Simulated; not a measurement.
Zn3S4: rattling a relaxed structure

It was reached by relaxing an invented guess, and it needn't be the stable form of this composition.

Level of theory: DFT PBE, scalar-relativistic, plane waves, PAW. Plane waves to 420 eV, a k mesh through Γ of 10×10×10 on the computed 7-atom cell and Gaussian smearing (0.02 eV); no spin polarisation.

The cell below (7 atoms, space group I-4m2 (No. 119)) is relaxed within its symmetry.

```yaml
crystal:
  lattice:
    - [-1.96915, 1.96915, 9.83087]
    - [1.96915, -1.96915, 9.83087]
    - [1.96915, 1.96915, -9.83087]
  atoms:
    - { symbol: Zn, position: [0.36348, 0.36348, 0.00000] }
    - { symbol: Zn, position: [0.63652, 0.63652, 0.00000] }
    - { symbol: Zn, position: [0.00000, 0.00000, 0.00000] }
    - { symbol: S, position: [0.69767, 0.19767, 0.50000] }
    - { symbol: S, position: [0.80233, 0.30233, 0.50000] }
    - { symbol: S, position: [0.06757, 0.56757, 0.50000] }
    - { symbol: S, position: [0.43243, 0.93243, 0.50000] }
```

For the test it was strained at random (σ = 1.5 % a component), the atoms were moved at random (σ = 0.05 Å), and all was relaxed again on a coarse 4×4×4 mesh (in the run’s order of axes) with 0.10 eV smearing, with no symmetry imposed.

Task: Does it come back?

Result: It doesn't return. The energy falls by 33 meV/atom on that mesh, the volume changes by -4.0 %, and the end has space group C2 (No. 5) at a loose tolerance. Relaxed again on an 8×8×4 mesh with 0.02 eV smearing, the new structure lies 30 meV/atom below the first (mesh in the axes of the run's cell; the cell below is made exact in the group named). Space group C2 (No. 5), monoclinic, a = 5.283 Å, b = 5.658 Å, c = 10.126 Å, β = 104.8°. Zn on a site of symmetry 1 is surrounded by 4 S at 2.33–2.42 Å; around Zn on a site of symmetry 2 lie 4 S at 2.36–2.37 Å; S on its first site is surrounded by 1 S at 2.11 Å and 2 Zn at 2.33–2.38 Å; S on its second site is surrounded by 4 Zn at 2.34–2.42 Å.

Space group C2 (No. 5). a = 5.283 Å, b = 5.658 Å, c = 10.126 Å, α = 90.00°, β = 104.75°, γ = 90.00°
```
atom  site  symmetry       x       y       z
  Zn    4c         1  0.3750  0.0311  0.7212
  Zn    2a         2  0.5000  0.5014  0.0000
   S    4c         1  0.3639  0.2113  0.4035
   S    4c         1  0.3220  0.7557  0.1387
```

Wall times with 7 atoms in the input, where recorded: PBE single point, 8.1 s; PBE cell relaxation (3 runs), 3.1 to 4.7 min each. They ran on one thread of Arm Neoverse V1. Launch command: `dft run input.yaml --threads 1 --pin off --max-ram 2560MiB --backend cpu --events-out ev --progress --plain --runs-dir out`. This isn't a like-for-like benchmark. The hosts were shared with other jobs. The program was a development build.
